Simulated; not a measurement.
# RaS (rocksalt): response to moved atoms and strain

Computed with an electronic-structure code (DFT PBE, scalar-relativistic, plane waves, PAW, unless a step's input says otherwise).

## Step 1: The structure to begin with

It takes space group Fm-3m (No. 225, cubic). Conventional cell: a = 6.625 Å, b = 6.625 Å, c = 6.625 Å, α = 90.00°, β = 90.00°, γ = 90.00°. Ra (site symmetry m-3m) is surrounded by 6 S at 3.31 Å. S (site symmetry m-3m) has 6 Ra at 3.31 Å as nearest neighbours.

Structure file:

```
Ra S
1.0
     0.00000    3.31270    3.31270
     3.31270    0.00000    3.31270
     3.31270    3.31270    0.00000
Ra S
1 1
Direct
  0.50000 0.50000 0.50000
  0.00000 0.00000 0.00000
```

An earlier run at PBE left this cell at 36.353 Å³/atom and 0.01 GPa (6×6×6 mesh).

The changes: atom 2 (S) moved 0.2 Å along y; atom 1 (Ra) moved 0.2 Å along y; strain e2 = +0.02, atoms carried along; strain e1 = -0.01, atoms carried along; all atoms moved at random (σ = 0.15 Å), cell strained at random (1 %); all atoms moved at random (σ = 0.03 Å), cell strained at random (1 %).

## Step 2: Atom 2 (S) moved 0.2 Å along y

input.yaml

```yaml
crystal:
  lattice:
    - [0.0, 3.3126955136, 3.3126955136]
    - [3.3126955136, 0.0, 3.3126955136]
    - [3.3126955136, 3.3126955136, 0.0]
  atoms:
    - { symbol: Ra, position: [0.5, 0.5, 0.5] }
    - { symbol: S, position: [0.0301868975, -0.0301868975, 0.0301868975] }
basis:
  ecutwfc: 600
  ecutrho_ratio: 5
kpoints:
  mp_grid: { grid: [6, 6, 6] }
hamiltonian:
  xc: pbe
scf:
  occupations: { method: gaussian, width: 0.05 }
output:
  forces: true
  stress: true
  eigenvalues: true
  write_density: true
  write_potential: true
  elf: true
  volumetric_format: npy
```

Launch:

```console
dft run input.yaml --threads 2 --pin off --max-ram 3072MiB --backend cpu --events-out ev --progress --plain --runs-dir out
```

**Question.** How long does this run take on 2 threads of Arm Neoverse V2, shared host, and how much memory does it need?

About 3.9 s, with a peak of 0.46 GiB.
